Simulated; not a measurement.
**Step by step: TiSb, relaxation of cell and atoms**

All numbers below come from DFT, PBE, PAW with the program's default frozen-core files, scalar-relativistic.

Command: `dft run input.yaml --threads 1 --pin off --max-ram 2048MiB --backend cpu --events-out ev --progress --plain --runs-dir out` The run took about 24 s on 1 thread of a shared machine.

```yaml
crystal:
  lattice:
    - [0.0, 3.2195088072, 3.2195088072]
    - [3.2195088072, 0.0, 3.2195088072]
    - [3.2195088072, 3.2195088072, 0.0]
  atoms:
    - { symbol: Ti, position: [0.0, 0.0, 0.0] }
    - { symbol: Sb, position: [0.25, 0.25, 0.25] }
kpoints:
  mp_grid: { grid: [9, 9, 9] }
scf:
  occupations: { method: fermi_dirac, width: 0.05 }
hamiltonian:
  xc: pbe
  pseudopotentials: { kind: paw }
output:
  forces: true
  stress: true
relax:
  f_tol: 0.005
  max_steps: 80
  cell: {}
```

Spin polarisation is left out, and whether a magnetic state lies lower isn't shown here.

No spin–orbit coupling, which matters for the heavy atoms here.

The cell is built from the zincblende type as a first guess.

The cutoff is 420 eV; energies and pressures of the walk include the program's estimate of the Pulay term.

Each frame lists the cell vectors (Å), then Cartesian positions (Å); symmetry keeps all forces zero. Free energies count from the first step, -8983.6018 eV.

The walk took 5 evaluations in all; steps that aren't listed are left out.

Step 1: E = 0.0 meV, P = -3.74 GPa

```
cell 0.0000 3.2195 3.2195 3.2195 0.0000 3.2195 3.2195 3.2195 0.0000
Ti    0.0000    0.0000    0.0000
Sb    1.6098    1.6098    1.6098
```

Step 2:

```
cell 0.0000 3.0781 3.0781 3.0781 0.0000 3.0781 3.0781 3.0781 0.0000
Ti    0.0000    0.0000    0.0000
Sb    1.5390    1.5390    1.5390
```

Step 3: E = -67.3 meV, P = -0.37 GPa

```
cell 0.0000 3.1383 3.1383 3.1383 0.0000 3.1383 3.1383 3.1383 0.0000
Ti    0.0000    0.0000    0.0000
Sb    1.5691    1.5691    1.5691
```

(1) Give the energy, pressure of step 2.

(2) How does the relaxation end?

Answers

(1) E = -40.6 meV, P = 3.03 GPa
```
Ti    0.0000    0.0000    0.0000
Sb    1.5390    1.5390    1.5390
```

(2) It converges, with a = 6.263 Å, b = 6.263 Å, c = 6.263 Å, α = 90.00°, β = 90.00°, γ = 90.00° (conventional cell, space group F-43m). The last solve (on a basis chosen afresh for the final cell, so its energy is not quite comparable) gives E = -67.1 meV, P = -0.02 GPa:
```
cell 0.0000 3.1315 3.1315 3.1315 0.0000 3.1315 3.1315 3.1315 0.0000
Ti    0.0000    0.0000    0.0000
Sb    1.5657    1.5657    1.5657
```
